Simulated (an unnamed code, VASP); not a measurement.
## GaN: VASP beside the unnamed code

Contents of INCAR:

```
SYSTEM = GaN
  PREC = Accurate
  ENCUT = 520
  EDIFF = 1E-7
  ISMEAR = 0
  SIGMA = 0.04
  LREAL = .False.
  LASPH = .True.
  NELM = 100
  ALGO = Fast
  ISIF = 2
  LWAVE = .False.
  LCHARG = .False.
  LDIPOL = .True.
  IDIPOL = 3
  DIPOL = 0.5 0.5 0.642
  GGA = PS
  IVDW = 12
  NBANDS = 16
```

File KPOINTS:

```
regular mesh
0
Gamma
  12 12 1
  0 0 0
```

File POSCAR:

```
GaN
1.0
    3.1236314886      0.0000000000      0.0000000000
   -1.5618157443      2.7051442212      0.0000000000
    0.0000000000      0.0000000000     21.3400000000
Ga N
1 1
Direct
    0.3333333333      0.6666666667      0.6410957538
    0.0000000000      0.0000000000      0.6426900119
```

Input for the unnamed code:

```yaml
crystal:
  lattice:
    - [3.1236314886, 0.0, 0.0]
    - [-1.5618157443, 2.7051442212, 0.0]
    - [0.0, 0.0, 21.34]
  atoms:
    - { symbol: Ga, position: [0.3333333333, 0.6666666667, 0.6410957538] }
    - { symbol: "N", position: [0.0, 0.0, 0.6426900119] }
basis:
  ecutwfc: 420
kpoints:
  mp_grid: { grid: [12, 12, 1] }
hamiltonian:
  xc: pbesol
  dispersion: d3bj
scf:
  occupations: { method: gaussian, width: 0.04 }
  n_extra_bands: 6
  max_iter: 160
output:
  forces: true
  eigenvalues: true
  write_density: true
  write_potential: true
  elf: true
  volumetric_format: npy
efield:
  axis: 3
  dipole_correction: true
```

Alike in both runs: task single point; functional PBEsol; dispersion D3(BJ); k mesh 12 × 12 × 1; occupations gaussian, width 0.04 eV; no spin polarisation.

|  | VASP | unnamed code |
| --- | --- | --- |
| version | VASP 6.6.1 | unnamed code |
| potentials or method | VASP PAW PBE potentials, release 64 (Ga_d, N) | scalar-relativistic, plane waves, PAW |
| plane-wave cutoff (eV) | 520 | 420 |
| valence electrons in the cell | 18 | 18 |

|  | VASP | unnamed code | unnamed code less VASP |
| --- | --- | --- | --- |
| gap on the k mesh at the Fermi level (eV) | 2.64 | 2.63 | -0.007 |
| least direct gap on the mesh (eV) | 2.74 | 2.72 | -0.014 |
| rms of the force components (eV/Å) | 0.066 | 0.063 | -0.0032 |

Atom by atom the forces differ by 0.003 eV/Å (rms over components). The unnamed code warned: «xc_potential_rough_in_thin_density».

Caveats: the PAW data sets were made with another functional, which shifts forces and pressure a little (VASP). PBEsol gaps usually lie below the measured ones, often by a third to a half.

How long it took:

- unnamed code: 1.3 s of wall time on 2 threads of an AMD EPYC 9R45 (Zen 5), started by `dft run input.yaml --threads 2 --pin off --max-ram 5120MiB --backend cpu --events-out ev --progress --plain --runs-dir out`.

Each time is that of a single run on a host shared with other jobs, which can slow it. A run may also have computed things that aren't shown. The unnamed code was a development build.
